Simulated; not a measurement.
Level of theory: DFT PBE, scalar-relativistic, plane waves, PAW. All cells share a 420 eV cutoff and Γ-centred k meshes spaced at most about 0.3 Å⁻¹ (about 0.25 or finer for metals, 2π included). No spin polarisation.

All energies are static (0 K, no zero-point motion).

Two forms of Si5C were relaxed alike.

1.

```cif
data_structure
_symmetry_space_group_name_H-M 'P2_1'
_symmetry_Int_Tables_number 4
_cell_length_a 5.3704
_cell_length_b 4.8780
_cell_length_c 6.9610
_cell_angle_alpha 90.000
_cell_angle_beta 90.088
_cell_angle_gamma 90.000
_cell_volume 182.35
loop_
_atom_site_label
_atom_site_type_symbol
_atom_site_symmetry_multiplicity
_atom_site_Wyckoff_symbol
_atom_site_fract_x
_atom_site_fract_y
_atom_site_fract_z
_atom_site_occupancy
Si1 Si 2 a 0.99776 0.76169 0.53191 1
Si2 Si 2 a 0.86949 0.38962 0.14996 1
Si3 Si 2 a 0.99259 0.88145 0.17946 1
Si4 Si 2 a 0.57284 0.70200 0.65941 1
Si5 Si 2 a 0.53536 0.82583 0.12817 1
C1 C 2 a 0.48434 0.93931 0.86727 1
```

2.

```cif
data_structure
_symmetry_space_group_name_H-M 'Cmmm'
_symmetry_Int_Tables_number 65
_cell_length_a 4.9495
_cell_length_b 11.4078
_cell_length_c 2.8348
_cell_angle_alpha 90.000
_cell_angle_beta 90.000
_cell_angle_gamma 90.000
_cell_volume 160.06
loop_
_atom_site_label
_atom_site_type_symbol
_atom_site_symmetry_multiplicity
_atom_site_Wyckoff_symbol
_atom_site_fract_x
_atom_site_fract_y
_atom_site_fract_z
_atom_site_occupancy
Si1 Si 4 i 0.00000 0.19682 0.00000 1
Si2 Si 4 j 0.50000 0.11544 0.50000 1
Si3 Si 2 d 0.00000 0.00000 0.50000 1
C1 C 2 b 0.50000 0.00000 0.00000 1
```

Question: Which form is favoured at zero pressure, and by what margin per atom?

Answer: Cell 1 is lower, by 0.32 eV/atom. Cell 1 has space group P2_1 (No. 4), 15.2 Å³/atom and no gap on its mesh; cell 2 has space group Cmmm (No. 65), 13.3 Å³/atom and no gap. Counting Si atoms around C (those within 1.25 times the shortest such distance or 1.15 times the sum of covalent radii, 1.27 where that leaves under three), cell 1 and cell 2 both have C 4. Cell 1 holds Si–Si bonds in all directions (shortest 2.41 Å); in cell 2 the shortest Si–Si distance is 2.57 Å, near bonding range too. The lower one is the more open, so pressure narrows the difference. Even the lower one lies +0.41 eV/atom against the reference forms of the elements (uncorrected), so neither is stable at this level. Origin: cell 1, invented, then shaken at random and relaxed again; cell 2, invented.

Cells relaxed within their symmetry can be saddle points.
